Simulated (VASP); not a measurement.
# B9HN9 in VASP: single point with LDA

Aim: the single point of B9HN9 with LDA.

All numbers are computed with VASP 6.6.1; they aren't measurements. Logs are shortened: lines on timing, memory, paths and dates and some standing lists are left out, and cuts for length are marked.

## 1. The structure

The cell holds a slab with vacuum, 19 atoms: a = 7.530 Å, b = 7.530 Å, c = 13.000 Å, α = 90.00°, β = 90.00°, γ = 120.00°.

The cell was built by a generator and needn't be a form met in nature.

## 2. Single point, LDA, collinear spin, typed start

Contents of INCAR:

```
SYSTEM = B9HN9
PREC     = Accurate       ! precision mode
ENCUT    = 520            ! plane-wave cutoff, eV
EDIFF    = 1E-7           ! SCF threshold, eV
ISMEAR   = 0              ! smearing method
SIGMA    = 0.02           ! smearing width, eV
LREAL    = Auto         
LASPH    = .TRUE.         ! aspherical terms in the spheres
NELM     = 150            ! most SCF steps
ALGO     = Normal         ! electronic algorithm
ISIF     = 2              ! what is computed and relaxed
LWAVE    = .FALSE.        ! write WAVECAR
LCHARG   = .TRUE.         ! write CHGCAR
ISPIN    = 2              ! spin polarisation
MAGMOM   = 0 0 0 0 0 0 0 0 0 0 0 0 0 0 0 0 0 0 1 ! initial moments
LORBIT   = 11             ! projections on sites
LELF     = .TRUE.         ! ELF
LVHAR    = .TRUE.       
NBANDS   = 56             ! bands
```

Contents of KPOINTS:

```
regular mesh
0
G
  2 2 1
  0 0 0
```

Contents of POSCAR:

```
B9HN9
1.0
    7.5300000000      0.0000000000      0.0000000000
   -3.7650000000      6.5211710000      0.0000000000
    0.0000000000      0.0000000000     13.0000000000
B N H
9 9 1
Direct
   -0.0007963394     -0.0002019961      0.0742049348
   -0.0003270778      0.3338152991      0.0919816943
   -0.0007924271      0.6673609819      0.0741942608
    0.3330113025      0.0004750345      0.0753747387
    0.3336899082      0.3342833039      0.0742034208
    0.3336929785      0.6673476982      0.0742060965
    0.6661399350     -0.0002052436      0.0742074664
    0.6661256083      0.3342792882      0.0741941039
    0.6663442542      0.6671434031      0.0718707605
    0.2218288518      0.1116584607      0.0754260629
    0.2247132726      0.4463264869      0.0757930314
    0.2218264854      0.7781061044      0.0754289153
    0.5553800371      0.1116602568      0.0754282768
    0.5553052564      0.4450726261      0.0720289368
    0.5553097081      0.7781778370      0.0720402883
    0.8871609458      0.1087751652      0.0757972151
    0.8871504681      0.4463358579      0.0757668187
    0.8884149671      0.7781822596      0.0720296538
   -0.0003900347      0.3339039763      0.1965929243
```

Potentials or basis: VASP PAW LDA potentials, release 64 (B, N, H).

Started as:

```console
cat potpaw_LDA.64/B/POTCAR potpaw_LDA.64/N/POTCAR potpaw_LDA.64/H/POTCAR > POTCAR
mpirun -np 1 vasp_std > vasp.out
```

OUTCAR:

```text
SYSTEM = B9HN9
   PREC = Accurate
   ENCUT = 520
   EDIFF = 1E-7
   ISMEAR = 0
   LREAL = Auto
   LASPH = .TRUE.
   NELM = 150
   ISIF = 2
   ISPIN = 2
   LORBIT = 11

 ion  position               nearest neighbor table
   1  0.999  1.000  0.074-  16 1.44  18 1.45  10 1.45
   2  1.000  0.334  0.092-  19 1.36  16 1.48  11 1.48  17 1.48
   3  0.999  0.667  0.074-  17 1.44  18 1.45  12 1.45
   4  0.333  0.000  0.075-  10 1.45  13 1.45  12 1.45
   5  0.334  0.334  0.074-  11 1.44  14 1.45  10 1.45
   6  0.334  0.667  0.074-  11 1.44  15 1.45  12 1.45
   7  0.666  1.000  0.074-  16 1.44  15 1.45  13 1.45
   8  0.666  0.334  0.074-  17 1.44  14 1.45  13 1.45
[... 8 lines left out ...]
  17  0.887  0.446  0.076-   8 1.44   3 1.44   2 1.48
  18  0.888  0.778  0.072-   3 1.45   1 1.45   9 1.45
  19  1.000  0.334  0.197-   2 1.36

  LATTYP: Found a hexagonal cell.
 ALAT       =     7.5300000000
 C/A-ratio  =     1.7264276228

  Lattice vectors:

 A1 = (   7.5300000000,   0.0000000000,   0.0000000000)
 A2 = (  -3.7650000000,   6.5211710000,   0.0000000000)
 A3 = (   0.0000000000,   0.0000000000,  13.0000000000)

Analysis of symmetry for initial positions (statically):
=====================================================================
 Subroutine PRICEL returns:
 Original cell was already a primitive cell.

 Routine SETGRP: Setting up the symmetry group for a
 hexagonal supercell.

 Subroutine GETGRP returns: Found  1 space group operations
 (whereof  1 operations were pure point group operations)
 out of a pool of 24 trial point group operations.

The static configuration has the point symmetry C_1 .

Analysis of symmetry for dynamics (positions and initial velocities):
=====================================================================
 Subroutine PRICEL returns:
 Original cell was already a primitive cell.

 Routine SETGRP: Setting up the symmetry group for a
 hexagonal supercell.

 Subroutine GETGRP returns: Found  1 space group operations
 (whereof  1 operations were pure point group operations)
 out of a pool of 24 trial point group operations.

The dynamic configuration has the point symmetry C_1 .

Analysis of structural, dynamic, and magnetic symmetry:
=====================================================================
 Subroutine PRICEL returns:
 Original cell was already a primitive cell.

 Routine SETGRP: Setting up the symmetry group for a
 hexagonal supercell.

 Subroutine GETGRP returns: Found  1 space group operations
 (whereof  1 operations were pure point group operations)
 out of a pool of 24 trial point group operations.

The overall configuration has the point symmetry C_1 .

 Subroutine INISYM returns: Found  1 space group operations
 (whereof  1 operations are pure point group operations),
 and found     1 'primitive' translations

----------------------------------------------------------------------------------------

                                     Primitive cell

  volume of cell :     638.3574

  direct lattice vectors                    reciprocal lattice vectors
     7.530000000  0.000000000  0.000000000     0.132802125  0.076673346  0.000000000
    -3.765000000  6.521171000  0.000000000     0.000000000  0.153346692  0.000000000
     0.000000000  0.000000000 13.000000000     0.000000000  0.000000000  0.076923077

  length of vectors
     7.530000000  7.529999748 13.000000000     0.153346687  0.153346692  0.076923077

  position of ions in fractional coordinates (direct lattice)
     0.999203661  0.999798004  0.074204935
     0.999672922  0.333815299  0.091981694
     0.999207573  0.667360982  0.074194261
     0.333011302  0.000475034  0.075374739
     0.333689908  0.334283304  0.074203421
     0.333692978  0.667347698  0.074206096
[... 11 lines left out ...]
     0.888414967  0.778182260  0.072029654
     0.999609965  0.333903976  0.196592924

  ion indices of the primitive-cell ions
[... 51 lines left out ...]
  0.000000  0.500000  0.000000      1.000000
  0.500000  0.500000  0.000000      1.000000
   k-points           NKPTS =      4   k-points in BZ     NKDIM =      4   number of bands    NBANDS=     56
   number of dos      NEDOS =    301   number of ions     NIONS =     19
   total plane-waves  NPLWV = 307328
   dimension x,y,z NGX =    56 NGY =   56 NGZ =   98
   dimension x,y,z NGXF=   112 NGYF=  112 NGZF=  196
   ions per type =               9   9   1
   NGX,Y,Z   is equivalent  to a cutoff of  12.36, 12.36, 12.53 a.u.
   NGXF,Y,Z  is equivalent  to a cutoff of  24.73, 24.73, 25.06 a.u.
 SYSTEM =  B9HN9
   PREC   = accura    normal or accurate (medium, high low for compatibility)
   ISTART =      0    job   : 0-new  1-cont  2-samecut
   ICHARG =      2    charge: 1-file 2-atom 10-const
   ISPIN  =      2    spin polarized calculation?
   LNONCOLLINEAR =      F non collinear calculations
   LSORBIT =      F    spin-orbit coupling
   LASPH  =      T    aspherical Exc in radial PAW
   ENCUT  =  520.0 eV  38.22 Ry    6.18 a.u.  14.00 14.00 24.17*2*pi/ulx,y,z
   NELM   =    150;   NELMIN=  2; NELMDL= -5     # of ELM steps
   EDIFF  = 0.1E-06   stopping-criterion for ELM
   LREAL  =      T    real-space projection
   EDIFFG = 0.1E-05   stopping-criterion for IOM
   NSW    =      0    number of steps for IOM
   IBRION =     -1    ionic relax: 0-MD 1-quasi-New 2-CG
   NFREE  =      0    steps in history (QN), initial steepest desc. (CG)
   ISIF   =      2    stress and relaxation
   ISYM   =      2    0-nonsym 1-usesym 2-fastsym
   POTIM  = 0.5000    time-step for ionic-motion
   TEBEG  =    0.0;   TEEND  =   0.0 temperature during run
   PSTRESS=    0.0 pullay stress
   NELECT =      73.0000    total number of electrons
   NUPDOWN=      -1.0000    fix difference up-down
   EMIN   =  10.00;   EMAX   =-10.00  energy-range for DOS
   EFERMI =   0.00;   METHOD = LEGACY
   ISMEAR =     0;   SIGMA  =   0.02  broadening in eV -4-tet -1-fermi 0-gaus
   EFERMI_NEDOS =   21; number of points for ismear=-14 and -15
   IALGO  =     38    algorithm
   IMIX   =      4    mixing-type and parameters
     AMIX     =   0.40;   BMIX     =  1.00
     AMIX_MAG =   1.60;   BMIX_MAG =  1.00
  volume/ion in A,a.u.               =      33.60       226.73
  Fermi-wavevector in a.u.,A,eV,Ry     =   0.794623  1.501620  8.591069  0.631426
  Thomas-Fermi vector in A             =   1.900791
   LORBIT       =     11    0 simple, 1 ext, 2 COOP (PROOUT), +10 PAW based schemes
   GGA     = CA    functional components
   LHFCALC =     F    Hartree Fock is set to
   AEXX    =    0.0000 exact exchange contribution
   IVDW    =     0    specifies the selected vdW correction
   LEPSILON=     F    determine dielectric tensor
   LRPA    =     F    only Hartree local field effects (RPA)
 spin polarized calculation
 Gauss-broadening in eV      SIGMA  =   0.02
  energy-cutoff  :      520.00
  volume of cell :      638.36
 maximum number of plane-waves:     17178
   NGX = 29   NGY = 29   NGZ = 49

 number of electron      73.0000004 magnetization       1.0000001

 Free energy of the ion-electron system (eV)
  ---------------------------------------------------
  ext. energy  EPLUGINS =         0.00000000
  ---------------------------------------------------
  free energy    TOTEN  =      -174.28759548 eV

  energy without entropy =     -174.28759548  energy(sigma->0) =     -174.28759548

 E-fermi :  -3.2839     XC(G=0):  -3.4042

 val. band max:       -3.3954567997   @ k =   0.0000   0.5000   0.0000
 cond. band min:      -2.8325156576   @ k =   0.0000   0.0000   0.0000
 fundamental gap:      0.5629411421
 Fermi energy:        -3.2839296443

 spin component 1

 k-point     1 :       0.0000    0.0000    0.0000
  band No.  band energies     occupation
      1     -21.4512      1.00000
      2     -19.5322      1.00000
      3     -19.5321      1.00000
      4     -19.5233      1.00000
      5     -19.4943      1.00000
      6     -19.4942      1.00000
[... 193 lines left out ...]
     47       3.2307      0.00000
     48       3.4504      0.00000
 Fermi energy:        -3.2839296443

 spin component 2

 k-point     1 :       0.0000    0.0000    0.0000
  band No.  band energies     occupation
      1     -21.3963      1.00000
      2     -19.4919      1.00000
      3     -19.4893      1.00000
      4     -19.4892      1.00000
      5     -19.4217      1.00000
      6     -19.4216      1.00000
[... 193 lines left out ...]
     47       3.2870      0.00000
     48       3.4791      0.00000
 [bands above 48 left out]

------------------------ aborting loop because EDIFF is reached ----------------------------------------

  FORCE on cell =-STRESS in cart. coord.  units (eV):
  Direction    XX          YY          ZZ          XY          YZ          ZX
  --------------------------------------------------------------------------------------
  -------------------------------------------------------------------------------------
  Total       -7.1064911     -7.1066228     -0.1929421      0.0009548      0.0004485      0.0012267
  in kB      -17.8361814    -17.8365120     -0.4842545      0.0023963      0.0011256      0.0030789
  external PRESSURE =     -12.0523160 kB  Pullay stress =       0.0000000 kB

 VOLUME and BASIS-vectors are now :
 -----------------------------------------------------------------------------
  energy-cutoff  :      520.00
  volume of cell :      638.36
      direct lattice vectors                 reciprocal lattice vectors
     7.530000000  0.000000000  0.000000000     0.132802125  0.076673346  0.000000000
    -3.765000000  6.521171000  0.000000000     0.000000000  0.153346692  0.000000000
     0.000000000  0.000000000 13.000000000     0.000000000  0.000000000  0.076923077

 POSITION                                       TOTAL-FORCE (eV/Angst)
 -----------------------------------------------------------------------------------
      3.75976      6.51985      0.96466         0.005668      0.002917     -0.001179
      6.27072      2.17687      1.19576        -0.000850      0.000916      0.034082
      5.01142      4.35198      0.96453         0.003922     -0.000539     -0.002640
      2.50579      0.00310      0.97987         0.002028      0.000669      0.000054
      1.25411      2.17992      0.96464         0.001157     -0.003923     -0.002800
      0.00014      4.35189      0.96468        -0.004767      0.003738     -0.002682
[... 11 lines left out ...]
      3.75991      5.07466      0.93639        -0.001743     -0.000970      0.003109
      6.26991      2.17744      2.55571         0.000893     -0.000610     -0.010230
 -----------------------------------------------------------------------------------
    total drift:                               -0.001241      0.000310      0.000393

  FREE ENERGIE OF THE ION-ELECTRON SYSTEM (eV)
  ---------------------------------------------------
  free  energy   TOTEN  =      -174.2875954806 eV

  energy  without entropy=     -174.2875954806  energy(sigma->0) =     -174.28759548

 total charge

# of ion       s       p       d       tot
------------------------------------------
    1        0.739   1.440   0.000   2.179
    2        0.708   1.455   0.000   2.164
    3        0.739   1.440   0.000   2.179
    4        0.736   1.429   0.000   2.165
    5        0.739   1.440   0.000   2.179
    6        0.739   1.440   0.000   2.179
[... 11 lines left out ...]
   18        1.213   2.764   0.000   3.977
   19        0.480   0.013   0.000   0.493
--------------------------------------------------
tot         18.020  37.732   0.000  55.752

 magnetization (x)

# of ion       s       p       d       tot
------------------------------------------
    1       -0.001   0.000   0.000  -0.000
    2       -0.003   0.017   0.000   0.015
    3       -0.001   0.000   0.000  -0.000
    4       -0.000   0.001   0.000   0.001
    5       -0.001   0.000   0.000  -0.000
    6       -0.001   0.000   0.000  -0.000
[... 11 lines left out ...]
   18        0.000   0.006   0.000   0.006
   19        0.206   0.000   0.000   0.207
--------------------------------------------------
tot          0.216   0.378   0.000   0.594
```

Run time: 24 min. Hardware: 1 thread of AMD EPYC 7R43 (Zen 3), shared host; peak memory 0.61 GiB.

Results:

```
Free energy                                           : -174.2876 eV
Largest force                                         : 0.034 eV/Å
Band gap on the k mesh                                : 0.56 eV, indirect (least direct gap 0.73 eV)
Net moment                                            : 1.00 μB per cell
Site moments                                          : B -0.00, +0.01, +0.00; N +0.02, +0.10, +0.01; H +0.21 μB
Valence electrons inside the program's atomic spheres : B 2.18, 2.16, 2.17; N 3.97, 3.95, 3.98; H 0.49
```

Forces on the atoms (eV/Å):
```
B    0.006  0.003 -0.001
B   -0.001  0.001  0.034
B    0.004 -0.001 -0.003
B    0.002  0.001  0.000
B    0.001 -0.004 -0.003
B   -0.005  0.004 -0.003
B   -0.007  0.003 -0.003
B   -0.001 -0.004 -0.003
B    0.000 -0.002 -0.001
N   -0.001  0.000  0.001
N    0.016  0.010 -0.005
N    0.000  0.001  0.000
N    0.000 -0.001  0.000
N    0.000  0.002  0.003
N    0.002 -0.001  0.002
N   -0.001 -0.019 -0.006
N   -0.015  0.009 -0.005
N   -0.002 -0.001  0.003
H    0.001 -0.001 -0.010
```

Levels at points of the mesh, in eV from the valence-band top:
Spin up:
| k point | band 35 | band 36 | band 37 | band 38 | band 39 | band 40 |
| --- | --- | --- | --- | --- | --- | --- |
| (0.00, 0.00, 0.00) | -0.67 | -0.67 | -0.26 | 3.93 | 4.15 | 4.66 |
| (0.50, 0.00, 0.00) | -1.72 | -1.59 | 0.00 | 4.11 | 4.69 | 4.71 |
| (0.00, 0.50, 0.00) | -1.72 | -1.59 | 0.00 | 4.11 | 4.69 | 4.71 |
| (0.50, 0.50, 0.00) | -1.72 | -1.59 | 0.00 | 4.11 | 4.69 | 4.71 |
Spin down:
| k point | band 32 | band 33 | band 34 | band 35 | band 36 | band 37 | band 38 | band 39 | band 40 | band 41 |
| --- | --- | --- | --- | --- | --- | --- | --- | --- | --- | --- |
| (0.00, 0.00, 0.00) | -3.16 | -1.92 | -1.92 | -0.55 | -0.55 | 0.56 | 3.95 | 4.20 | 4.76 | 5.42 |
| (0.50, 0.00, 0.00) | -2.10 | -1.69 | -1.65 | -1.61 | -1.50 | 0.73 | 4.15 | 4.73 | 4.75 | 4.77 |
| (0.00, 0.50, 0.00) | -2.10 | -1.69 | -1.65 | -1.61 | -1.50 | 0.73 | 4.15 | 4.73 | 4.75 | 4.77 |
| (0.50, 0.50, 0.00) | -2.10 | -1.69 | -1.65 | -1.61 | -1.50 | 0.73 | 4.15 | 4.73 | 4.75 | 4.77 |

Caveat: the k mesh is coarse (spacing up to 0.48 Å⁻¹), so the values aren't converged. As with any semilocal functional, this LDA gap is likely too small.
